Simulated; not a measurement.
**How far is this Zn3Se2S from the hull?**

All numbers below come from an electronic-structure code, DFT PBE, scalar-relativistic, plane waves, PAW. All cells share a 420 eV cutoff and Γ-centred k meshes spaced at most about 0.3 Å⁻¹ (2π included). No spin polarisation.

Energies over the elements count from the elements' standard structures at the same level, with no fitted energy shifts.

Temperature and zero-point effects are left out. The reference forms of S and Se are held partly by dispersion forces, which this level lacks.

The competitors are the elements and 6 reference phases of this chemical system (from databases or known types: Zn2SeS, ZnS, ZnS2, ZnS3, ZnSe, ZnSe2), relaxed at the same level; other known phases may be missing.

The candidate was reached from: Se and S ordered on zinc blende sites.

```
CELL_PARAMETERS angstrom
-1.99283 1.99283 8.45190
1.99283 -1.99283 8.45190
1.99283 1.99283 -8.45190
ATOMIC_POSITIONS crystal
Zn 0.82750 0.82750 0.00000
Zn 0.50000 0.50000 0.00000
Zn 0.17250 0.17250 0.00000
Se 0.58621 0.08621 0.50000
Se 0.91379 0.41379 0.50000
S 0.25000 0.75000 0.50000
```

The lowest competing mixture at this composition:

```csv
phase,space group,source,share of atoms,ΔE_f (eV/atom)
ZnS,F-43m (No. 216),COD,0.3333,-0.822
ZnSe,F-43m (No. 216),Materials Project,0.6667,-0.713
```

Q: What are the hull's energy here, the candidate's formation energy and its margin?

A: The hull lies at -0.749 eV/atom, the weighted sum of the last column. The candidate has -0.742 eV/atom, which is 7 meV/atom above it (8 meV/atom from unrounded values). The candidate matches no cell in the subsets of the Crystallography Open Database and the Materials Project at hand. That margin is within the range where metastable phases are often made. Whether it is a true minimum wasn't tested by phonons.
